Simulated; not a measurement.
## Notes on SnPt$_{3}$

```
CELL_PARAMETERS angstrom
3.94083 0.00000 0.00000
0.00000 3.94083 0.00000
0.00000 0.00000 3.94083
ATOMIC_POSITIONS crystal
Sn 0.00000 0.00000 0.00000
Pt 0.00000 0.50000 0.50000
Pt 0.50000 0.00000 0.50000
Pt 0.50000 0.50000 0.00000
```

Single point with PBE, no spin polarisation. Cutoff 420 eV, PAW datasets, 7×7×7 Γ-centred k mesh, methfessel-paxton filling (width 0.016 eV).

**Question.** Is the cell too large or too small?

**Answer.** The pressure is 22.7 GPa (compression positive), so with the atoms held at these fractions the cell would first expand.

**Question.** Is it stable against the elements?

**Answer.** -0.28 eV an atom against the elements' usual phases (free molecules for gases, crystals otherwise, with no correction for O₂ or N₂), so it is bound against them; other compounds may still compete. Relaxing would lower it.

**Question.** Is there a gap?

**Answer.** It is a metal, with about 0.68 states/eV a cell as the mean within 0.25 eV of the Fermi level, mostly Pt d (87 %).

**Question.** What do density and ELF say about some of the short contacts?

**Answer.** Sn–Pt at 2.79 Å: least valence density 0.33 e/Å³ and ELF 0.30 there. Pt–Pt at 2.79 Å: least valence density 0.38 e/Å³ and ELF 0.29 there. These are pseudo-fields; inside the PAW spheres they differ from the all-electron ones.

Origin: a known structure type with other elements, at an estimated volume, so it need not be a known compound. Caveats: atoms or cell far from equilibrium.

The run behind this (4 atoms in its input) took 25 s (wall time) on one thread (processor not recorded). The program was a development build.
